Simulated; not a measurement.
Below is a relaxed structure of Zn3SnO3. The cell was found from a proposed guess, not taken from experiment.

The calculation used an electronic-structure code, DFT PBE, scalar-relativistic, plane waves, PAW. Cutoff 420 eV, Γ-centred mesh, Gaussian smearing, no spin polarisation.

```xyz
7
Lattice="3.3403 0.0000 0.0000 -1.6701 2.8928 0.0000 0.0000 0.0000 10.8260" Properties=species:S:1:pos:R:3 pbc="T T T"
Zn    1.6701    0.9643    5.2567
Zn    0.0000    1.9285    2.6478
Zn    0.0000    0.0000    0.0343
Sn    0.0000    1.9285    8.4824
O     1.6701    0.9643    7.2696
O     0.0000    1.9285    4.6573
O     0.0000    0.0000    2.0406
```

Energies over the elements count from the elements' standard structures at the same level (O₂ as a molecule), with no fitted energy shifts. The references include grey tin.

(1) What space group does it have?

(2) What is its formation energy per atom?

(3) Is it a metal?

Answers

(1) P3m1 (No. 156). Conventional cell: a = 3.340 Å, c = 10.826 Å. Zn on its first site has 4 O at 2.01–2.02 Å; Zn on its second site is surrounded by 4 O at 2.01–2.02 Å; Sn is surrounded by 3 O at 2.28 Å; O on its first site has 1 Zn at 2.01 Å and 3 Sn at 2.28 Å; 3 more sites not described.

(2) −1.03 eV/atom.

(3) There is no gap on the 12×12×4 mesh, but valence and conduction bands overlap by only 0.27 eV, so at this level it is a semimetal.

The last run used a 12×12×4 mesh (in the run's order of axes) for its 7-atom cell and Gaussian smearing of 0.10 eV. The zero gap may come from the functional, which often closes small gaps, or the cell may be a true semimetal. A later test with randomly moved atoms came back to the same energy, though modes that don't fit the test's cell weren't probed. Another cell of the same search, in R3m, lies 95 meV/atom lower, so this cell isn't the stable form at this level.

Cost: 3 of the runs behind this (PBE cell relaxation; inputs of 7 atoms) took 1.7 to 7 min of wall time each, on 1 to 4 threads of Intel Xeon at 2.5 GHz (Skylake/Cascade Lake). Launch command of the longest: `dft run input.yaml --threads 1 --pin off --max-ram 2560MiB --backend cpu --events-out ev --progress --plain --runs-dir out`. The hosts were shared with other jobs. The program was a development build.
